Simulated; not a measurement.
Computed with an electronic-structure code, DFT PBE, scalar-relativistic, plane waves, PAW. All cells share a 420 eV cutoff and Γ-centred k meshes spaced at most about 0.3 Å⁻¹ (about 0.25 or finer for metals, 2π included). No spin polarisation.

Each guess is relaxed in cell and atoms at zero pressure, on a coarse mesh first where it starts far from rest and then on a converged one. The steps can't lower the symmetry of the start, but it can rise. Energies are static (0 K, no zero-point motion).

Two unrelaxed guesses for TaAl₅:

A.

Space group F-43m (No. 216). a = 7.162 Å, b = 7.162 Å, c = 7.162 Å, α = 90.00°, β = 90.00°, γ = 90.00°
| atom | site | symmetry | x | y | z |
| --- | --- | --- | --- | --- | --- |
| Ta | 4a | -43m | 0.0000 | 0.0000 | 0.0000 |
| Al | 16e | .3m | 0.6250 | 0.1250 | 0.1250 |
| Al | 4c | -43m | 0.2500 | 0.2500 | 0.2500 |

B.

Space group P-62m (No. 189). a = 5.170 Å, b = 5.170 Å, c = 4.740 Å, α = 90.00°, β = 90.00°, γ = 120.00°
```json
{"atom": "Ta", "site": "1a", "symmetry": "-62m", "x": "0.0000", "y": "0.0000", "z": "0.0000"}
{"atom": "Al", "site": "3g", "symmetry": "m2m", "x": "0.3130", "y": "0.0000", "z": "0.5000"}
{"atom": "Al", "site": "2c", "symmetry": "-6..", "x": "0.3333", "y": "0.6667", "z": "0.0000"}
```

Task: Which guess leads to the lower structure, and by how much?

Result: A ends lower, by 69 meV/atom. A: F-43m at 15.3 Å³/atom → F-43m at 16.1 Å³/atom; B: P-62m at 18.3 Å³/atom → P-62m at 16.5 Å³/atom. Counting all near atoms (those within 1.25 times the shortest distance at each site; a plus sign parts nearer from farther groups; a slash parts the counts of unlike sites), the end of A has Ta 16, Al 6+6/16 and the end of B has Ta 12, Al 12. End of A. Conventional cell: a = 7.286 Å. Ta is surrounded by 16 Al at 3.02–3.16 Å; Al on a site of symmetry 3m is surrounded by 6 Al at 2.57–2.58 Å, 3 Ta at 3.02 Å and 3 Al at 3.02 Å; Al on a site of symmetry -43m is surrounded by 12 Al at 3.02 Å and 4 Ta at 3.16 Å. End of B. Conventional cell: a = 4.993 Å, c = 4.572 Å. Ta has 12 Al at 2.82–2.88 Å; Al on a site of symmetry m2m is surrounded by 2 Ta at 2.82 Å and 10 Al at 2.83–2.90 Å; around Al on a site of symmetry -6 lie 9 Al at 2.83–2.88 Å and 3 Ta at 2.88 Å.

Ends held by symmetry can be saddle points. These runs have no spin–orbit coupling, which can matter for Ta.
